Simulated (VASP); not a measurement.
Set up this calculation in VASP 6.6.1, as the native input.

```
Task                   : single point
Functional             : PBE
Potentials or basis    : VASP PAW PBE potentials, release 64 (La, Sb)
Cutoff                 : 520 eV
k mesh                 : 9 × 9 × 9
Occupations            : fermi-dirac, width 0.1 eV
Spin                   : no spin polarisation
Dipole correction      : no
Further INCAR settings : ALGO = Normal; EDIFF = 1e-06; NBANDS = 15
```

The structure of LaSb lies in POSCAR:

```
LaSb
1.0
    0.0000000000      3.2832490000      3.2832490000
    3.2832490000      0.0000000000      3.2832490000
    3.2832490000      3.2832490000      0.0000000000
La Sb
1 1
Direct
    0.0000000000      0.0000000000      0.0000000000
    0.5000000000      0.5000000000      0.5000000000
```

The cell was built by a generator and needn't be a form met in nature.

One way to write it, as run:

INCAR

```
PREC = Accurate
ENCUT = 520
EDIFF = 1E-6
ISMEAR = -1
SIGMA = 0.1
LREAL = False
LASPH = True
NELM = 80
ALGO = Normal
ISIF = 2
LWAVE = False
LCHARG = True
GGA = PE
LELF = True
LVHAR = True
NBANDS = 15
```

KPOINTS

```
Automatic mesh
0
Gamma
  9 9 9
```

Potentials or basis: VASP PAW PBE potentials, release 64 (La, Sb).

Launch:

```console
$ cat potpaw_PBE.64/La/POTCAR potpaw_PBE.64/Sb/POTCAR > POTCAR
$ mpirun -np 1 vasp_std > vasp.out
```

Results of the run:

| Item | Value |
| --- | --- |
| Pressure | -0.5 GPa |
| Band gap on the k mesh | none (metal or under the smearing width) |

Run time: 42 s on 1 thread of AMD EPYC 7R13 Processor (Zen 3) (shared host), peak memory 0.2 GiB.
